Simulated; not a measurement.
Ni2F3, a cell with a point defect

```yaml
crystal:
  lattice:
    - [4.49363, -0.04579, 0.03792]
    - [-0.04579, 4.75993, 0.03950]
    - [0.02515, 0.02619, 3.12010]
  atoms:
    - { symbol: Ni, position: [0.99857, 0.01624, 0.00553] }
    - { symbol: Ni, position: [0.49286, 0.50304, 0.47702] }
    - { symbol: F, position: [0.19948, 0.80069, 0.50472] }
    - { symbol: F, position: [0.68588, 0.71257, 0.99044] }
    - { symbol: F, position: [0.80726, 0.19725, 0.49149] }
```

Single point with PBE, non-collinear spin. Cutoff 420 eV, PAW datasets, 4×4×6 (shifted by 0.5, 0, 0 steps) k mesh, fermi-dirac filling (width 0.1 eV).

Magnetic state (reached from a saved solution, and it need not be the lowest): Ni1 along (0.51, 0.56, 0.66), Ni2 along (0.51, 0.56, 0.66).

**Question.** Which atom feels the largest force, and which way?

**Answer.** The largest is on Ni1: 0.86 eV/Å, components (0.77, -0.31, -0.23). It makes 140° with the line to a nearest neighbour, F5 at 1.95 Å, pointing away from it.

**Question.** What do density and ELF say about some of the short contacts?

**Answer.** Ni–F at 1.95 Å: least valence density 0.53 e/Å³ and ELF 0.11 there. Both are smooth PAW fields, read partly inside the augmentation spheres.

**Question.** How large are the moments?

**Answer.** Ni1 1.45, Ni2 1.32 μB of spin moment in small spheres round the atoms, which read low; net size 3.02 μB a cell.

**Question.** What does the stress say?

**Answer.** The pressure is -1.2 GPa (compression positive), so with the atoms held at these fractions the cell would first shrink; the forces are large, so a full relaxation may end otherwise. The principal stresses -2.7, -1.8, 1.0 GPa differ, so its shape would change too.

**Question.** Is there a gap?

**Answer.** Counting bands on this mesh leaves a gap of 0.15 eV, but it is narrow, so a finer mesh and a narrower smearing would have to settle it.

Origin: a cell with a point defect, so it need not be a known compound. Caveats: semilocal functionals often miss the gap of such magnets; the k mesh is coarse if the cell is a metal; the gap is not wide against the smearing.

Cost: 63 s on 2 threads of Arm Neoverse V1, on a shared host, peak memory 0.65 GiB (start from a saved density). The time holds forces, stress, DOS, ELF.
